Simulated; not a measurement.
# Sc on Mg(0001): change of the work function, part 3 of 6

How does Sc on the hcp site change the work function of Mg(0001) as the layer fills?

Plane-wave DFT, PBE, built-in PAW.

So far, work function, upper face (eV): step 2 (the clean slab) 3.74; step 3 (37 atoms, coverage 0.111 ML, cell 3x3) 2.98.

## (4) The covered slab, k-mesh 6×6×1, coverage 0.25 ML

System of this step: Sc/Mg(0001). The cell holds 17 atoms: 16 Mg and 1 Sc. Cell: a = 6.420 Å, b = 6.420 Å, c = 28.491 Å, α = 90.0°, β = 90.0°, γ = 60.0°. Vacuum lies along c.

Another coverage, to see how the dipoles act on each other as their distance changes.

input.yaml reads:

```yaml
crystal:
  lattice:
    - [6.4199999999, 0.0, 0.0]
    - [3.21, 5.5598830922, 0.0]
    - [0.0, 0.0, 28.4909916759]
  atoms:
    - { symbol: Mg, position: [0.3333333333, 0.3333333333, 0.3158893205] }
    - { symbol: Mg, position: [0.0, 0.0, 0.4073750795] }
    - { symbol: Mg, position: [0.3333333333, 0.3333333333, 0.4980789595] }
    - { symbol: Mg, position: [0.0, 0.0, 0.589742572] }
    - { symbol: Mg, position: [0.3333333333, 0.8333333333, 0.3158893205] }
    - { symbol: Mg, position: [0.0, 0.5, 0.4073750795] }
    - { symbol: Mg, position: [0.3333333333, 0.8333333333, 0.4980789595] }
    - { symbol: Mg, position: [0.0, 0.5, 0.589742572] }
    - { symbol: Mg, position: [0.8333333333, 0.3333333333, 0.3158893205] }
    - { symbol: Mg, position: [0.5, 0.0, 0.4073750795] }
    - { symbol: Mg, position: [0.8333333333, 0.3333333333, 0.4980789595] }
    - { symbol: Mg, position: [0.5, 0.0, 0.589742572] }
    - { symbol: Mg, position: [0.8333333333, 0.8333333333, 0.3158893205] }
    - { symbol: Mg, position: [0.5, 0.5, 0.4073750795] }
    - { symbol: Mg, position: [0.8333333333, 0.8333333333, 0.4980789595] }
    - { symbol: Mg, position: [0.5, 0.5, 0.589742572] }
    - { symbol: Sc, position: [0.3333333333, 0.3333333333, 0.6841106795] }
kpoints:
  mp_grid: { grid: [6, 6, 1] }
hamiltonian:
  xc: pbe
scf:
  occupations: { method: fermi_dirac, width: 0.1 }
  convergence: { dr2_threshold: 1.0e-08 }
efield:
  axis: 3
  dipole_correction: true
  ramp_position: 0.97
  ramp_width: 0.06
relax:
  f_tol: 0.02
  max_steps: 60
  constraints: [{ sites: [0, 1, 4, 5, 8, 9, 12, 13] }]
output:
  bader: true
  dos: { projected: true, e_range: [-8, 4] }
  write_potential: true
  write_density: true
  volumetric_format: npy
  elf: true
```

On the command line:

```
dft run input.yaml --threads 4 --pin off --max-ram 12288MiB --backend cpu --events-out ev --progress --plain --runs-dir out
```

Numbers of over 12 decimals in the logs are rounded to 6 here.

The program printed:

```text
[...]
Crystal: 17 atoms, lattice volume = 1016.970 Å³
Basis set: ecut = 420 eV, 19931 PW (Γ), exchange–correlation on 90×90×384 points (8 copies of the dense FFT grid, shifted against one another)
Bands: 103, of which v1, the nominal top of the filled ones, is band 86 counted from 1 (85 counted from 0)
Symmetry: 6 space group operations
[...]
k-points: 7 of 36 (time reversal used)
[...]
SCF iter   1: F=—  HF=-32911.921727 eV  |F-HF|=—  |Δ(HF+E_count)|=         —  Δρ=2.74e-3  dr2=1.19e0  ethr=1.77e-3  p=0.226 e·Å  D=4.02e-2 V/Å  ΔV_dip=-1.15 eV  dr2_dipole=3.63e-1  V_vac-E_F(+/−)=2.57/3.71 eV  ⟨swp⟩=14.6  Hψ=3917  notcnv=0
[...]
SCF iter  10: F=-32911.887820 eV  HF=-32911.887820 eV  |F-HF|=2.47e-10  |Δ(HF+E_count)|=   1.80e-8  Δρ=2.41e-7  dr2=1.37e-9  ethr=5.85e-12  p=0.155 e·Å  D=2.76e-2 V/Å  ΔV_dip=-0.79 eV  dr2_dipole=9.80e-11  V_vac-E_F(+/−)=2.92/3.71 eV  ⟨swp⟩=10.3  Hψ=3999  notcnv=0
SCF 1 converged in 10 iterations: F = -32911.887820 eV  dr2 = 1.37e-9
[...]
relax step   1: F+E_penalty+E_count = -32911.88782031 eV  Δ(F+E_penalty+E_count) = +0.000e0 eV  max|allowed force component| = 9.103e-1 eV/Å  Δτ_max = 0.0000 Å  (10 SCF iters, accepted)
[...]
SCF iter   1: F=—  HF=-32912.065436 eV  |F-HF|=—  |Δ(HF+E_count)|=         —  Δρ=2.78e-3  dr2=1.31e-1  ethr=6.11e-5  p=0.155 e·Å  D=2.76e-2 V/Å  ΔV_dip=-0.79 eV  dr2_dipole=9.86e-3  V_vac-E_F(+/−)=2.92/3.70 eV  ⟨swp⟩=1.7  Hψ=2362  notcnv=0
[...]
eigensolver tolerance schedule calibrated: the retry pair's looser diagonalisation under-reported the residual by θ = 0.20 (0.12/decade); ethr = c·dr2/N_el runs at the constant in force after the calibration composes with the one it found (an armed cap, an earlier calibration), c = 7.1e-2
[...]
SCF iter   2: F=—  HF=-32912.050589 eV  |F-HF|=—  |Δ(HF+E_count)|=   1.48e-2  Δρ=1.61e-3  dr2=5.89e-2  ethr=5.45e-5  p=0.181 e·Å  D=3.22e-2 V/Å  ΔV_dip=-0.92 eV  dr2_dipole=4.66e-3  V_vac-E_F(+/−)=2.77/3.69 eV  ⟨swp⟩=2.0  Hψ=1298  notcnv=0
[...]
SCF iter  10: F=-32912.048384 eV  HF=-32912.048384 eV  |F-HF|=5.89e-10  |Δ(HF+E_count)|=   3.35e-9  Δρ=1.43e-7  dr2=8.48e-10  ethr=4.17e-12  p=0.176 e·Å  D=3.14e-2 V/Å  ΔV_dip=-0.89 eV  dr2_dipole=3.42e-10  V_vac-E_F(+/−)=2.80/3.69 eV  ⟨swp⟩=8.9  Hψ=3628  notcnv=0
SCF 2 converged in 10 iterations: F = -32912.048384 eV  dr2 = 8.48e-10
[...]
relax step   2: F+E_penalty+E_count = -32912.04838379 eV  Δ(F+E_penalty+E_count) = -1.606e-1 eV  max|allowed force component| = 6.232e-1 eV/Å  Δτ_max = 0.1933 Å  (10 SCF iters, accepted)
SCF iter   1: F=—  HF=-32912.159693 eV  |F-HF|=—  |Δ(HF+E_count)|=         —  Δρ=3.73e-3  dr2=3.07e-1  ethr=7.37e-4  p=0.176 e·Å  D=3.14e-2 V/Å  ΔV_dip=-0.89 eV  dr2_dipole=3.12e-2  V_vac-E_F(+/−)=2.82/3.71 eV  ⟨swp⟩=4.4  Hψ=1602  notcnv=0
[...]
SCF iter  10: F=-32912.130316 eV  HF=-32912.130316 eV  |F-HF|=2.03e-9  |Δ(HF+E_count)|=   9.23e-9  Δρ=2.88e-7  dr2=3.44e-9  ethr=5.85e-12  p=0.202 e·Å  D=3.60e-2 V/Å  ΔV_dip=-1.02 eV  dr2_dipole=7.43e-10  V_vac-E_F(+/−)=2.65/3.68 eV  ⟨swp⟩=8.9  Hψ=3747  notcnv=0
SCF 3 converged in 10 iterations: F = -32912.130316 eV  dr2 = 3.44e-9
relax step   3: F+E_penalty+E_count = -32912.13031602 eV  Δ(F+E_penalty+E_count) = -8.193e-2 eV  max|allowed force component| = 1.551e-1 eV/Å  Δτ_max = 0.1947 Å  (10 SCF iters, accepted)
[...]
relax step   4: F+E_penalty+E_count = -32912.15473236 eV  Δ(F+E_penalty+E_count) = -2.442e-2 eV  max|allowed force component| = 7.804e-2 eV/Å  Δτ_max = 0.1721 Å  (9 SCF iters, accepted)
[...]
relax step   5: F+E_penalty+E_count = -32912.16757568 eV  Δ(F+E_penalty+E_count) = -1.284e-2 eV  max|allowed force component| = 2.355e-2 eV/Å  Δτ_max = 0.2000 Å  (9 SCF iters, accepted)
SCF iter   1: F=—  HF=-32912.168157 eV  |F-HF|=—  |Δ(HF+E_count)|=         —  Δρ=2.44e-4  dr2=6.24e-3  ethr=3.81e-5  p=0.203 e·Å  D=3.62e-2 V/Å  ΔV_dip=-1.03 eV  dr2_dipole=1.95e-3  V_vac-E_F(+/−)=2.64/3.67 eV  ⟨swp⟩=2.3  Hψ=1120  notcnv=0
[...]
SCF iter   7: F=-32912.167981 eV  HF=-32912.167981 eV  |F-HF|=2.24e-9  |Δ(HF+E_count)|=   1.71e-8  Δρ=3.61e-7  dr2=3.52e-9  ethr=5.85e-12  p=0.204 e·Å  D=3.63e-2 V/Å  ΔV_dip=-1.03 eV  dr2_dipole=2.48e-10  V_vac-E_F(+/−)=2.64/3.67 eV  ⟨swp⟩=9.0  Hψ=4068  notcnv=0
SCF 6 converged in 7 iterations: F = -32912.167981 eV  dr2 = 3.52e-9
relax step   6: F+E_penalty+E_count = -32912.16798116 eV  Δ(F+E_penalty+E_count) = -4.055e-4 eV  max|allowed force component| = 2.797e-3 eV/Å  Δτ_max = 0.0133 Å  (7 SCF iters, accepted)
[...]
SCF converged after 7 iterations
Free energy (F): -32912.167981 eV
[...]
Internal energy: -32911.759049 eV  (E = F + TS)
E sigma→0 (E₀):  -32911.963515 eV
Entropy (-TS):   -0.408932 eV (-24.055 meV/atom)
Fermi energy:    0.408511 eV
Dipole field:    D = 0.036255 V/Å  (p = 0.203758 e·Å, saw-weighted, corrected)
Work function:   Φ+ = 2.6377 eV   Φ− = 3.6706 eV
[...]
--- Forces (eV/Å), atoms counted from 1 ---
  atom   1  Mg     0.00000000     0.00000000    -0.01161848
  atom   2  Mg    -0.00000000     0.00000000     0.00227880
  atom   3  Mg     0.00000000    -0.00000000     0.00169493
  atom   4  Mg    -0.00000000    -0.00000000    -0.00279717
  atom   5  Mg    -0.00645511     0.00372686     0.00183613
  atom   6  Mg    -0.01549551     0.00894634    -0.00055970
  atom   7  Mg    -0.00035310     0.00020386     0.00185667
  atom   8  Mg     0.00027116    -0.00015655     0.00000229
  atom   9  Mg    -0.00000000    -0.00745372     0.00183613
  atom  10  Mg    -0.00000000    -0.01789267    -0.00055970
  atom  11  Mg    -0.00000000    -0.00040773     0.00185667
  atom  12  Mg     0.00000000     0.00031311     0.00000229
  atom  13  Mg     0.00645511     0.00372686     0.00183613
  atom  14  Mg     0.01549551     0.00894634    -0.00055970
  atom  15  Mg     0.00035310     0.00020386     0.00185667
  atom  16  Mg    -0.00027116    -0.00015655     0.00000229
  atom  17  Sc    -0.00000000     0.00000000     0.00107170
  max |Σ_I F_I| component: 3.60e-5 eV/Å
--- Band table (eV; the first three rows and the last of 7) ---
  k-point 0: bands = [... 82 lower, -0.6634, -0.6634, -0.6096, 0.0712, 0.0712, 0.3707, 0.4032, 0.4613, ... 13 higher]
  k-point 1: bands = [... 82 lower, -0.3628, -0.3555, 0.0523, 0.1362, 0.1769, 0.4899, 0.6285, 0.7562, ... 13 higher]
  k-point 2: bands = [... 82 lower, -0.4444, 0.3780, 0.3902, 0.5403, 0.6186, 0.7801, 0.9455, 0.9543, ... 13 higher]
  k-point 6: bands = [... 82 lower, 0.0589, 0.2354, 0.4481, 0.4810, 0.5385, 0.6016, 0.6031, 0.8365, ... 13 higher]
--- Relaxed structure (6 steps of the walk, 6 accepted, 0 SCFs on fresh bases) ---
  F+E_penalty+E_count = -32912.16798116 eV   max|allowed force component| = 2.797e-3 eV/Å
  atoms:
    - { symbol: Mg, position: [0.333333, 0.333333, 0.315889] }
    - { symbol: Mg, position: [1.632680918509386e-17, 1.6326809185093856e-17, 0.407375] }
    - { symbol: Mg, position: [0.333333, 0.333333, 0.496454] }
    - { symbol: Mg, position: [1.2717101462109569e-17, 1.813166304657195e-17, 0.608777] }
    - { symbol: Mg, position: [0.333333, 0.833333, 0.315889] }
    - { symbol: Mg, position: [0.0, 0.500000, 0.407375] }
    - { symbol: Mg, position: [0.329181, 0.835409, 0.498077] }
    - { symbol: Mg, position: [-0.00262681, 0.501313, 0.586322] }
    - { symbol: Mg, position: [0.833333, 0.333333, 0.315889] }
    - { symbol: Mg, position: [0.500000, 1.6326809185497756e-17, 0.407375] }
    - { symbol: Mg, position: [0.835409, 0.329181, 0.498077] }
    - { symbol: Mg, position: [0.501313, -0.00262681, 0.586322] }
    - { symbol: Mg, position: [0.833333, 0.833333, 0.315889] }
    - { symbol: Mg, position: [0.5, 0.500000, 0.407375] }
    - { symbol: Mg, position: [0.835409, 0.835409, 0.498077] }
    - { symbol: Mg, position: [0.501313, 0.501313, 0.586322] }
    - { symbol: Sc, position: [0.333333, 0.333333, 0.667634] }
--- Bader charges: 17 sites ---
  site symbol  charge [e]  shift [e]
     0     Mg      0.0418     0.0000
     1     Mg      0.0254     0.0000
     2     Mg     -0.1411     0.0000
     3     Mg      0.3294     0.0000
     4     Mg      0.0251     0.0000
     5     Mg     -0.0059     0.0000
     6     Mg      0.0108     0.0000
     7     Mg      0.1137     0.0000
     8     Mg      0.0251     0.0000
     9     Mg     -0.0059     0.0000
    10     Mg      0.0109     0.0000
    11     Mg      0.1137     0.0000
    12     Mg      0.0251     0.0000
    13     Mg     -0.0059     0.0000
    14     Mg      0.0108     0.0000
    15     Mg      0.1136     0.0000
    16     Sc     -0.6868     0.0001
  estimated error of the sums over rays = 4.4e-4 e
```

It took 1.7 min on 4 threads of Arm Neoverse V2, shared host; peak memory 2.5 GiB; 6.9 min of CPU time.

Relaxation path:

```
step  energy less that of the first step (eV)  largest force component (eV/Å)
   1                                   0.0000                          0.9103
   2                                  -0.1606                          0.6232
   3                                  -0.2425                          0.1551
   4                                  -0.2669                          0.0780
   5                                  -0.2798                          0.0236
   6                                  -0.2802                          0.0028
```

The run keeps the 6 symmetry operations that it works with, so distortions that break them were not tested.

The atoms that moved most (Å):

```
atom      dx      dy      dz  length
 Mg4   0.000   0.000   0.542   0.542
Sc17   0.000   0.000  -0.469   0.469
Mg16   0.013   0.007  -0.097   0.099
Mg12   0.000  -0.015  -0.097   0.099
 Mg8  -0.013   0.007  -0.097   0.099
 Mg3   0.000   0.000  -0.046   0.046
Mg15   0.020   0.012   0.000   0.023
Mg11   0.000  -0.023   0.000   0.023
```

Final coordinates:

```cif
data_structure
_symmetry_space_group_name_H-M 'P 1'
_symmetry_Int_Tables_number 1
_cell_length_a 6.4200
_cell_length_b 6.4200
_cell_length_c 28.4910
_cell_angle_alpha 90.000
_cell_angle_beta 90.000
_cell_angle_gamma 60.000
_cell_volume 1016.97
loop_
_atom_site_label
_atom_site_type_symbol
_atom_site_fract_x
_atom_site_fract_y
_atom_site_fract_z
_atom_site_occupancy
Mg1 Mg 0.33333 0.33333 0.31589 1
Mg2 Mg 0.00000 0.00000 0.40738 1
Mg3 Mg 0.33333 0.33333 0.49645 1
Mg4 Mg 0.00000 0.00000 0.60878 1
Mg5 Mg 0.33333 0.83333 0.31589 1
Mg6 Mg 0.00000 0.50000 0.40738 1
Mg7 Mg 0.32918 0.83541 0.49808 1
Mg8 Mg 0.99737 0.50131 0.58632 1
Mg9 Mg 0.83333 0.33333 0.31589 1
Mg10 Mg 0.50000 0.00000 0.40738 1
Mg11 Mg 0.83541 0.32918 0.49808 1
Mg12 Mg 0.50131 0.99737 0.58632 1
Mg13 Mg 0.83333 0.83333 0.31589 1
Mg14 Mg 0.50000 0.50000 0.40738 1
Mg15 Mg 0.83541 0.83541 0.49808 1
Mg16 Mg 0.50131 0.50131 0.58632 1
Sc17 Sc 0.33333 0.33333 0.66763 1
```

Numbers from this step:

```yaml
energy_at_zero_smearing: -32911.9635 eV
work_function_upper_face: 2.638 eV
work_function_lower_face: 3.671 eV
dipole_along_the_normal: 0.2038 e·Å
step_between_the_vacuum_levels: -1.033 eV
```

The density of states has structure finer than the step of the table below, so its rows give means over 0.25 eV, whole bins alone (the curve runs from -8 to 1.86 eV). Peaks (eV: height): -1.050: 21.7, -0.240: 19.1, 0.120: 59.0, 0.180: 33.2, 0.510: 36.5, 0.720: 23.4, 0.870: 33.0.

Density of states against energy, zero at the Fermi level; means over each step:

```
energy (eV)  density of states (states/eV a cell)
      -6.75                                     0
      -6.50                                  1.02
      -6.25                                  1.52
      -6.00                                  1.46
      -5.75                                  2.45
      -5.50                                  3.31
      -5.25                                  2.88
      -5.00                                  3.35
      -4.75                                  2.91
      -4.50                                  3.88
      -4.25                                  3.59
      -4.00                                  5.77
      -3.75                                  4.93
      -3.50                                  3.30
      -3.25                                  5.58
      -3.00                                  7.32
      -2.75                                  5.58
      -2.50                                  4.50
      -2.25                                  6.40
      -2.00                                  7.91
      -1.75                                  7.07
      -1.50                                  5.77
      -1.25                                  4.47
      -1.00                                  11.5
      -0.75                                  8.90
      -0.50                                  6.21
      -0.25                                  11.5
       0.00                                  13.8
       0.25                                  15.5
       0.50                                  18.5
       0.75                                  16.5
       1.00                                  12.8
       1.25                                  11.9
       1.50                                  9.27
```

Projected DOS per atom over height of the atomic layer and energy from the Fermi level. Layers: Mg4 Mg4 Mg4 Mg3 Mg Sc from below.

Ten even steps from '0' (0.0 states/eV) to '9' (8.4 states/eV), each cell a mean:
```
000000
000002
000008
000009
000003
000001
000001
000000
000000
000000
000000
000000
000000
000000
000000
000000
000000
000000
000000
000000
000000
000000
```
Columns: height of the atomic layer (Å) from 9 to 19.0 (not evenly spaced); rows upwards: energy from the Fermi level (eV) from -7.96 to 1.84.

Electrostatic potential energy in the ca plane at fractional y = 0.329, with atoms of Mg and Sc within 0.2 Å of it. With pseudopotentials it is smooth inside the atoms' cores, unlike the true potential.

Ten even steps from '0' (-38 eV) to '9' (4 eV), each cell a mean:
```
99988999876568999989999999999999999999999999
89999999850016899999999999999999999999999999
89999999730004899999999999999999999999999999
89999999850016899999999999999999999999999999
99998999875468999989999999999999999999999999
99888899998889998888999999999999999999999999
99877889999999998778899999999999999999999999
99877889999999998878999888899999999999999999
99988899987788999888998656789999999999999999
99999999863147899999986211478999999999999999
89999999730006899999984000168999999999999999
89999999730005899999984000168999999999999999
99999999862147899999986201478999999999999999
99988899987778999888998655788999999999999999
99887889999899998888999888899999999999999999
99877889999999998778899999999999999999999999
99888899998889998888999999999999999999999999
```
Columns run along c (16.0 Å, from fractional 0.36 to 0.92 of the cell; values clipped at the 3rd and 97th percentile), rows up along a (6.4 Å). Atoms in or near the plane, at fractional coordinates: Mg at (0.50, 0.33), Mg at (0.50, 0.84), Sc at (0.67, 0.33).

ELF in the ca plane at fractional y = 0.329, with atoms of Mg and Sc within 0.2 Å of it. It is the smooth field of the valence electrons, not physical close to the nuclei.

Values, 9 rows by 16 columns, each cell a mean:
```
0.52 0.54 0.54 0.19 0.20 0.43 0.48 0.58 0.44 0.21 0.08 0.03 0.01 0.00 0.00 0.00
0.51 0.69 0.56 0.24 0.29 0.37 0.61 0.60 0.38 0.16 0.05 0.01 0.00 0.00 0.00 0.00
0.50 0.39 0.50 0.22 0.18 0.46 0.35 0.55 0.49 0.25 0.12 0.04 0.01 0.00 0.00 0.00
0.38 0.07 0.34 0.53 0.53 0.44 0.08 0.43 0.45 0.17 0.23 0.19 0.05 0.01 0.00 0.00
0.47 0.29 0.47 0.26 0.21 0.47 0.30 0.47 0.28 0.24 0.18 0.36 0.15 0.02 0.00 0.00
0.52 0.67 0.56 0.23 0.27 0.41 0.60 0.37 0.49 0.54 0.13 0.40 0.22 0.04 0.00 0.00
0.52 0.61 0.56 0.20 0.23 0.43 0.56 0.40 0.49 0.54 0.13 0.39 0.21 0.04 0.00 0.00
0.43 0.15 0.41 0.38 0.34 0.46 0.18 0.47 0.25 0.12 0.21 0.32 0.12 0.02 0.00 0.00
0.40 0.10 0.37 0.46 0.43 0.45 0.11 0.45 0.52 0.23 0.21 0.13 0.03 0.01 0.00 0.00
```
Columns run along c (16.0 Å, from fractional 0.36 to 0.92 of the cell), rows up along a (6.4 Å). Atoms in or near the plane, at fractional coordinates: Mg at (0.50, 0.33), Mg at (0.50, 0.84), Sc at (0.67, 0.33).

Valence density in the ca plane at fractional y = 0.329, with atoms of Mg and Sc within 0.2 Å of it. It is the smooth field of the valence electrons, not physical close to the nuclei.

Values in e/Å³, 9 rows by 16 columns, each cell a mean:
```
 0  0  0  1  2  0  0  0  0  0  0  0  0  0  0  0
 0  0  0  4 10  0  0  0  0  0  0  0  0  0  0  0
 0  0  0  0  1  0  0  0  0  0  0  0  0  0  0  0
 0  0  0  0  0  0  0  0  0  0  0  0  0  0  0  0
 0  0  0  0  0  0  0  0  0  0  0  0  0  0  0  0
 0  0  0  4  8  0  0  0  3  3  0  0  0  0  0  0
 0  0  0  2  4  0  0  0  2  2  0  0  0  0  0  0
 0  0  0  0  0  0  0  0  0  0  0  0  0  0  0  0
 0  0  0  0  0  0  0  0  0  0  0  0  0  0  0  0
```
Columns run along c (16.0 Å, from fractional 0.36 to 0.92 of the cell), rows up along a (6.4 Å). Atoms in or near the plane, at fractional coordinates: Mg at (0.50, 0.33), Mg at (0.50, 0.84), Sc at (0.67, 0.33).

The relaxation took 6 steps and lowered the energy by 0.28 eV; the largest force on the free atoms ends at 0.0028 eV/Å.

By hand: a sheet of dipoles makes a step −p/(ε₀A) in the electron's potential. With e/ε₀ = 180.95 V·Å, p = 0.2038 e·Å and A = 35.69 Å², that is −180.95 × (0.2038) / 35.69 = -1.033 eV, and the two vacuum levels of the run differ by -1.033 eV.

The covered face has 2.64 eV, -1.10 eV against the clean one; the bare back face has moved by -0.07 eV, a measure of how thin the slab is.

(Part 3 of 6 ends here.)

[Logs are printed without paths, hosts, clocks, repeated set-up lines and the standing remarks that a program may print on its own settings, such as how far it seeks lower states.]

[Hosts, paths, dates, database ids (printed as entryN), source tags and the programs' standing remarks are cut or masked in the printed files.]

[Maps of the electrostatic potential energy from the program leave out the sawtooth potential of an applied field or a dipole correction, so their vacuum need not be flat; planar profiles and work functions include it.]

[The density of states shown here was stored with 400 of the rows of the run's finer table, so its peaks can read low, often by over a quarter, or be missed, and its means over a window can be off by a tenth or more.]
